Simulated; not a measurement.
Run, Sb$_{2}$Ru

Input file of the program:

```yaml
crystal:
  lattice:
    - [5.87724, 0.112769, 0.012416]
    - [0.133099, 6.521759, 3.079025]
    - [0.013264, -0.02798, 6.216794]
  atoms:
    - { symbol: Ru, position: [0.008274, 0.998846, 0.98637] }
    - { symbol: Ru, position: [0.995665, 0.003052, 0.496815] }
    - { symbol: Ru, position: [0.500953, 0.49373, 0.002961] }
    - { symbol: Ru, position: [0.483054, 0.483566, 0.49782] }
    - { symbol: Sb, position: [0.169144, 0.355005, 0.323844] }
    - { symbol: Sb, position: [0.169975, 0.355672, 0.82087] }
    - { symbol: Sb, position: [0.820497, 0.650957, 0.158477] }
    - { symbol: Sb, position: [0.809865, 0.626746, 0.672778] }
    - { symbol: Sb, position: [0.685145, 0.128297, 0.18644] }
    - { symbol: Sb, position: [0.67954, 0.150744, 0.676375] }
    - { symbol: Sb, position: [0.293677, 0.854037, 0.293445] }
    - { symbol: Sb, position: [0.309862, 0.862164, 0.824916] }
kpoints:
  mp_grid: { grid: [3, 3, 3], shift: [0.5, 0.0, 0.5] }
magnetization:
  spin_polarized: false
scf:
  occupations: { method: fermi_dirac }
  lower_state_search: "off"
  max_iter: 200
hamiltonian:
  pseudopotentials: { kind: paw }
  xc: r2scan
basis:
  ecutwfc: 500
  fft_grid_basis: typed
output:
  forces: true
  stress: true
  eigenvalues: true
  bader: true
  populations: true
  elf: true
  write_potential: true
  volumetric_format: npy
  dos:
    e_range: [-12, 8]
    de: 0.05
    projected: { site_lists: { Ru: [Ru], Sb: [Sb] } }
checkpoint:
  read: saved_state
```

The saved state is an earlier solution for the same cell, perhaps on another mesh. 

Parts of the output:

```
SCF iter   1: F=-75557.3218 eV  Δρ=1.36e-3  dr2=1.09e-3  dr2_τ=8.62e-4
SCF iter   2: F=-75557.3223 eV  Δρ=7.29e-4  dr2=3.37e-4  dr2_τ=1.76e-4
SCF iter   3: F=-75557.3223 eV  Δρ=2.64e-4  dr2=1.60e-4  dr2_τ=2.42e-5
SCF iter   4: F=-75557.3224 eV  Δρ=9.82e-5  dr2=3.24e-5  dr2_τ=3.93e-6
SCF iter   5: F=-75557.3225 eV  Δρ=5.30e-5  dr2=5.43e-6  dr2_τ=9.53e-7
SCF iter   6: F=-75557.3225 eV  Δρ=2.43e-5  dr2=2.60e-6  dr2_τ=2.33e-7
SCF iter   7: F=-75557.3225 eV  Δρ=8.48e-6  dr2=2.46e-7  dr2_τ=2.61e-8
SCF iter   8: F=-75557.3225 eV  Δρ=3.06e-6  dr2=3.58e-8  dr2_τ=1.64e-9
Free energy (F): -75557.3225 eV
Harris-Foulkes:  -75557.3225 eV  (|F-HF|=6.71e-9)
Internal energy: -75557.2754 eV  (E = F + TS)
E sigma→0 (E₀):  -75557.2990 eV
Entropy (-TS):   -0.0470 eV (-3.918 meV/atom)
Fermi energy:    15.8096 eV
--- Per-component energies (eV) ---
  E_band       = -1450.4712
  E_kinetic    = 3751.9639
  E_local      = -17605.0289  (includes V_loc(G=0)·N_el)
  E_nonlocal   = 4300.7304
  E_hartree    = 7442.6898
  E_xc         = -1770.4785
  E_vxc        = -1910.1337  (∫ρ·V_xc dr)
  E_paw        = -50753.4663  (= ΣΔE_a)
  E_vpaw       = -5004.1492  (= ΣTr[D̂ρ^β])
  E_aug_tail   = 0.0004  (compensation charges beyond the density's cutoff)
  E_vtau       = 130.7718  (kinetic-family band-sum trace: ∫τ·v_τ [+ j·A + Jᵃ·Aᵃ] dr)
  E_ewald      = -20926.4907
  E_core_change = 2.8045  (= ΣΔE_core)
  E_smearing   = -0.0470  (= −TS)
--- Forces (eV/Å), atoms counted from 1 ---
  atom   1  Ru    -3.1618     1.2462     0.5965
  atom   2  Ru     0.0305    -1.0435    -0.2793
  atom   3  Ru    -0.5164     0.1371    -0.3832
  atom   4  Ru     0.4720     2.4978     0.4021
  atom   5  Sb     0.3840    -0.2097    -0.6830
  atom   6  Sb     1.2335     0.0298     0.2296
  atom   7  Sb    -1.1466    -0.8352     0.2847
  atom   8  Sb    -0.5109     1.2124     0.0709
  atom   9  Sb    -1.5348     0.3361    -0.2493
  atom  10  Sb    -0.2498    -1.7086    -0.2924
  atom  11  Sb     2.6221    -0.8377     2.8459
  atom  12  Sb     2.3783    -0.8247    -2.5425
--- Stress (GPa, compression-positive) ---
       14.7438      -8.1938       0.7155
       -8.1938      14.1373       0.1489
        0.7155       0.1489      14.1588
  P = ⅓ Tr σ = 14.3467 GPa (143.467 kbar)
--- Löwdin populations: 12 sites ---
  site symbol       q [e]
     0     Ru     16.2733
     1     Ru     16.2157
     2     Ru     16.1870
     3     Ru     16.2113
     4     Sb     14.7647
     5     Sb     14.7641
     6     Sb     14.7998
     7     Sb     14.8430
     8     Sb     14.8092
     9     Sb     14.7523
    10     Sb     14.7784
    11     Sb     14.7927
  spilling = 0.0044 (of n_electrons = 184.0000)
```

Origin: a strained cell with displaced atoms, so it need not be a known compound. Caveats: the k mesh is coarse if the cell is a metal; atoms or cell far from equilibrium.

Time and hardware: the run behind this (12 atoms in its input) needed 3.9 min of wall time on 2 threads (processor not recorded). The program was a development build.
